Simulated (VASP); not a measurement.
**LiBr: single point with HSE06**

The system is LiBr.

```
CELL_PARAMETERS angstrom
0.00000 3.09794 2.64479
3.09794 0.00000 2.64479
3.09794 3.09794 0.00000
ATOMIC_POSITIONS crystal
Li 0.00000 0.00000 0.00000
Br 0.25000 0.25000 0.25000
```

The cell was built by a generator and needn't be a form met in nature.

The cell isn't the ideal one: epitaxial_xy strain +6.0%.

```
Program                            : VASP 6.6.1
Task                               : single point
Functional                         : HSE06
Potentials or basis                : VASP PAW PBE potentials, release 64 (Li_sv, Br)
Cutoff                             : 520 eV
k mesh                             : 6 × 6 × 6
Occupations                        : gaussian, width 0.01 eV
Spin                               : no spin polarisation
Dipole correction                  : no
Exchange at q = 0                  : truncated
Grid for exact exchange (PRECFOCK) : Normal
Screening parameter                : 0.2079 1/A
Further INCAR settings             : ALGO = Normal; EDIFF = 1e-06; NBANDS = 12
```

- Band gap on the k mesh: 5.94 eV, direct

Levels at points of the mesh, in eV from the valence-band top:
```tsv
k point	band 3	band 4	band 5	band 6	band 7	band 8
(0.00, 0.00, 0.00)	-0.20	-0.20	0.00	5.94	10.06	10.06
(0.50, 0.00, 0.00)	-2.31	-0.72	-0.21	7.91	9.57	11.04
(0.50, 0.50, 0.00)	-1.69	-1.40	-1.40	6.64	8.76	13.52
(0.50, 0.00, 0.50)	-2.09	-0.91	-0.73	6.80	9.66	12.90
```

It took 33 min on 1 thread of AMD EPYC 7R13 Processor (Zen 3), with other jobs on the host, peak memory 0.26 GiB.
